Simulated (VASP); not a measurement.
A run of VASP 6.6.1 is set up as follows.

The input INCAR:

```
SYSTEM = Ni5C2
  AGGAC = 0.0
  ALGO = Normal
  EDIFF = 1E-6
  ENCUT = 520
  GGA = MK
  ISIF = 2
  ISMEAR = -1
  ISPIN = 2
  LASPH = .TRUE.
  LCHARG = .TRUE.
  LELF = .TRUE.
  LMAXMIX = 4
  LORBIT = 11
  LREAL = .FALSE.
  LUSE_VDW = .TRUE.
  LVACPOTAV = .TRUE.
  LVHAR = .TRUE.
  LWAVE = .FALSE.
  MAGMOM = 1 1 1 1 1 0 0
  NBANDS = 42
  NELM = 120
  PARAM1 = 0.1234
  PARAM2 = 0.711357
  PREC = Accurate
  SIGMA = 0.05
  ZAB_VDW = -1.8867
```

Contents of KPOINTS:

```
k-points
0
G
  12 12 1
  0 0 0
```

Contents of POSCAR:

```
Ni5C2
1.0
    2.4920000000      0.0000000000      0.0000000000
   -1.2460000000      2.1581353062      0.0000000000
    0.0000000000      0.0000000000     23.1860000000
Ni C
5 2
Direct
    0.0000000000      0.0000000000      0.2803415854
    0.3333333333      0.6666666667      0.3680669369
    0.6666666667      0.3333333333      0.4557922884
    0.0000000000      0.0000000000      0.5435176400
    0.3333333333      0.6666666667      0.6312429915
    0.3333333333      0.6666666667      0.7196584146
    0.6666666667      0.3333333333      0.7196584146
```

Potentials or basis: VASP PAW PBE potentials, release 64 (Ni, C).

Launch:

```sh
$ cat potpaw_PBE.64/Ni/POTCAR potpaw_PBE.64/C/POTCAR > POTCAR
$ mpirun -np 1 vasp_std > vasp.out
```

(1) Predict the band gap on the k mesh.

(2) Estimate the site moments.

(3) What does it give for the net moment?

## Answers

(1) none (metal or under the smearing width).

(2) Ni +0.62, +0.65, +0.61, +0.56, +0.47; C -0.02, +0.03 μB.

(3) 2.89 μB per cell.

The rev-vdW-DF2 single point behind this (7 atoms in its input) took 11 min on one MPI rank of Intel Xeon 6975P-C (Granite Rapids). The host was shared with other jobs.
